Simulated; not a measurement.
# CdGa₂Se₄, a known structure type with other elements, at an estimated volume

```xyz
7
Lattice="0.0000 5.8110 0.0000 5.8110 0.0000 0.0000 2.9055 2.9055 -5.6317" Properties=species:S:1:pos:R:3 pbc="T T T"
Cd    0.0000    0.0000    0.0000
Ga    2.9055    5.8110   -2.8158
Ga    2.9055    2.9055    0.0000
Se    4.4744    4.4163   -4.1111
Se    1.5108    4.2420   -1.5205
Se    7.1475    7.2056   -4.1111
Se    4.3001    1.5690   -1.5205
```

Single point with r2SCAN, no spin polarisation. Cutoff 500 eV, PAW datasets, 5×5×5 Γ-centred k mesh, fermi-dirac filling (width 0.1 eV).

Problem. What do density and ELF say about some of the short contacts?

Solution. Ga–Se at 2.46 Å: least valence density 0.47 e/Å³ and ELF 0.55 there. Cd–Se at 2.66 Å: least valence density 0.36 e/Å³ and ELF 0.27 there. Both are smooth PAW fields, read partly inside the augmentation spheres.

Problem. Which atom feels the largest force, and which way?

Solution. The largest is on Se5 (and as large on other atoms): 0.29 eV/Å, components (0.29, -0.01, -0.06). It makes 63° with the line to a nearest neighbour, Ga3 at 2.46 Å.

Problem. What is the band gap?

Solution. The gap is 1.76 eV, direct at the points sampled.

Problem. What is the character of the valence top and the conduction bottom?

Solution. Within 0.7 eV of the edges, the states project mainly on Se p (92 %) below the gap and on Se p (37 %), Ga s (30 %) and Cd s (16 %) above it.

Problem. How is the charge shared?

Solution. Bader charges in e: Cd +0.81, Ga +1.07, Se -0.73. In the mean Ga gives up most and Se takes most.

Problem. What does the stress say?

Solution. The pressure is -2.0 GPa (compression positive), so with the atoms held at these fractions the cell would first shrink.

Problem. Is it stable against the elements?

Solution. -0.74 eV an atom against the elements' usual phases (free molecules for gases, crystals otherwise, with no correction for O₂ or N₂), so it is bound against them; other compounds may still compete. Relaxing would lower it.

Origin: a known structure type with other elements, at an estimated volume, so it need not be a known compound.

Cost: the run behind this (7 atoms in its input) took 2.4 min of wall time on one thread (processor not recorded). The program was a development build.
